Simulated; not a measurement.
Computed with DFT PBE, scalar-relativistic, plane waves, PAW. All cells share a 420 eV cutoff and Γ-centred k meshes spaced at most about 0.3 Å⁻¹ (about 0.25 or finer for metals, 2π included). No spin polarisation in the final relaxations.

Temperature and zero-point effects are left out. All come from trial cells, and lower structures may exist.

**Question.** Which of these relaxed structures of MgBeS3 is the lowest in energy?
A.

```cif
data_structure
_symmetry_space_group_name_H-M 'Cmmm'
_symmetry_Int_Tables_number 65
_cell_length_a 4.9820
_cell_length_b 10.4184
_cell_length_c 4.5548
_cell_angle_alpha 90.000
_cell_angle_beta 90.000
_cell_angle_gamma 90.000
_cell_volume 236.41
loop_
_atom_site_label
_atom_site_type_symbol
_atom_site_symmetry_multiplicity
_atom_site_Wyckoff_symbol
_atom_site_fract_x
_atom_site_fract_y
_atom_site_fract_z
_atom_site_occupancy
Mg1 Mg 2 b 0.50000 0.00000 0.00000 1
Be1 Be 2 d 0.00000 0.00000 0.50000 1
S1 S 2 c 0.50000 0.00000 0.50000 1
S2 S 4 j 0.50000 0.31107 0.50000 1
```

B.

```cif
data_structure
_symmetry_space_group_name_H-M 'P1'
_symmetry_Int_Tables_number 1
_cell_length_a 3.6504
_cell_length_b 5.2124
_cell_length_c 9.3668
_cell_angle_alpha 88.830
_cell_angle_beta 81.636
_cell_angle_gamma 87.637
_cell_volume 176.16
loop_
_atom_site_label
_atom_site_type_symbol
_atom_site_symmetry_multiplicity
_atom_site_Wyckoff_symbol
_atom_site_fract_x
_atom_site_fract_y
_atom_site_fract_z
_atom_site_occupancy
Mg1 Mg 1 a 0.10044 0.07769 0.96552 1
Mg2 Mg 1 a 0.27289 0.09102 0.45539 1
Be1 Be 1 a 0.43420 0.60680 0.22141 1
Be2 Be 1 a 0.71843 0.51317 0.69679 1
S1 S 1 a 0.37572 0.98713 0.19947 1
S2 S 1 a 0.64946 0.75139 0.87761 1
S3 S 1 a 0.87894 0.48852 0.34964 1
S4 S 1 a 0.22755 0.29112 0.69647 1
S5 S 1 a 0.77274 0.76345 0.51498 1
S6 S 1 a 0.56962 0.42971 0.02273 1
```

C.

```cif
data_structure
_symmetry_space_group_name_H-M 'R-3m:H'
_symmetry_Int_Tables_number 166
_cell_length_a 5.7160
_cell_length_b 5.7160
_cell_length_c 9.0478
_cell_angle_alpha 90.000
_cell_angle_beta 90.000
_cell_angle_gamma 120.000
_cell_volume 256.01
loop_
_atom_site_label
_atom_site_type_symbol
_atom_site_symmetry_multiplicity
_atom_site_Wyckoff_symbol
_atom_site_fract_x
_atom_site_fract_y
_atom_site_fract_z
_atom_site_occupancy
Mg1 Mg 3 a 0.00000 0.00000 0.00000 1
Be1 Be 3 b 0.33333 0.66667 0.16667 1
S1 S 9 e 0.00000 0.50000 0.00000 1
```

D.

```cif
data_structure
_symmetry_space_group_name_H-M 'Pm-3m'
_symmetry_Int_Tables_number 221
_cell_length_a 4.3921
_cell_length_b 4.3921
_cell_length_c 4.3921
_cell_angle_alpha 90.000
_cell_angle_beta 90.000
_cell_angle_gamma 90.000
_cell_volume 84.73
loop_
_atom_site_label
_atom_site_type_symbol
_atom_site_symmetry_multiplicity
_atom_site_Wyckoff_symbol
_atom_site_fract_x
_atom_site_fract_y
_atom_site_fract_z
_atom_site_occupancy
Mg1 Mg 1 b 0.50000 0.50000 0.50000 1
Be1 Be 1 a 0.00000 0.00000 0.00000 1
S1 S 3 d 0.50000 0.00000 0.00000 1
```

**Answer.** B. It has space group P1 (No. 1); the next, C, with space group R-3m (No. 166), lies 0.67 eV/atom higher. Counting S atoms around Be and Mg (those within 1.25 times the shortest such distance or 1.15 times the sum of covalent radii; a plus sign parts nearer from farther groups; a slash parts the counts of unlike sites), the lowest has Mg 5/6, Be 4 and the next has Mg 6+6, Be 6. The lowest holds S–S pairs (shortest 2.11 Å); in the next the shortest S–S distance is 2.86 Å.

No dispersion correction is applied, so the spacing and binding between layers, chains or molecules are poorly described (Cmmm), and this can change margins and order among such cells. A magnetic state wasn't ruled out in cells without spin, among them Pm-3m. Cells relaxed within their symmetry can be saddle points. Some candidate types were left out of the draw beforehand, so a known form may be missing.

Cost: 4 of the runs behind this (PBE cell relaxation; inputs of 5 to 10 atoms) took 17 s to 3.7 min of wall time each, on one thread of Arm Neoverse V2. Launch command: `dft run input.yaml --threads 1 --pin off --max-ram 2560MiB --backend cpu --events-out ev --progress --plain --runs-dir out`. The hosts were shared with other jobs. The program was a development build.
